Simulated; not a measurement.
Relaxation path: fluorite In2Au (111), 3 layers

DFT, PBE, PAW with the program's default frozen-core files, scalar-relativistic; a Γ-centred 10×10×1 k mesh, Fermi–Dirac smearing of 0.1 eV, no spin polarisation. The run relaxes the atoms in the fixed cell.

Command: `dft run input.yaml --threads 1 --pin off --max-ram 3584MiB --backend cpu --events-out ev --progress --plain --runs-dir out` It took 23 s on 1 thread of AMD EPYC 9R45 96-Core Processor (Zen 5), on a shared host, peak memory 0.53 GiB.

```yaml
crystal:
  lattice:
    - [4.7330991363, 0.0, 0.0]
    - [-2.3665495682, 4.0989840907, 0.0]
    - [0.0, 0.0, 17.9323]
  atoms:
    - { symbol: In, position: [0.6666666665, 0.8333333335, 0.446122928] }
    - { symbol: Au, position: [0.9999999995, 0.5000000005, 0.4999999997] }
    - { symbol: In, position: [0.3333333335, 0.1666666665, 0.553877072] }
kpoints:
  mp_grid: { grid: [10, 10, 1] }
scf:
  occupations: { method: fermi_dirac, width: 0.1 }
hamiltonian:
  xc: pbe
  pseudopotentials: { kind: paw }
output:
  forces: true
  stress: true
  eigenvalues: true
relax:
  f_tol: 0.01
  max_steps: 40
efield:
  axis: 3
  amplitude: 0
  dipole_correction: true
```

Each step lists its free energy a cell above the last geometry, and Cartesian positions (Å) with forces (eV/Å).

The first step:

```
step 1  dF = 64.25 meV
  In 1.1833 3.4158 8.0000   0.0000 0.0000 0.3377
  Au 3.5498 2.0495 8.9662   0.0000 0.0000 0.0000
  In 1.1833 0.6832 9.9323   0.0000 0.0000 -0.3377
```

Spin–orbit coupling is left out, which matters for the heavy atoms.

Question: Where does the relaxation end, and by which steps?

Answer: After 3 geometries, with a shortest distance of 2.847 Å. The further steps:
```
step 2  dF = 4.06 meV
  In 1.1833 3.4158 8.1289   0.0000 0.0000 0.1003
  Au 3.5498 2.0495 8.9662   0.0000 0.0000 0.0000
  In 1.1833 0.6832 9.8034   0.0000 0.0000 -0.1003
step 3  dF = 0.00 meV
  In 1.1833 3.4158 8.1657   0.0000 0.0000 0.0094
  Au 3.5498 2.0495 8.9662   0.0000 0.0000 0.0000
  In 1.1833 0.6832 9.7666   0.0000 0.0000 -0.0094
step 4  dF = 0.00 meV  (same geometry, solved once more)
  In 1.1833 3.4158 8.1657   0.0000 0.0000 0.0095
  Au 3.5498 2.0495 8.9662   0.0000 0.0000 0.0000
  In 1.1833 0.6832 9.7666   0.0000 0.0000 -0.0095
```
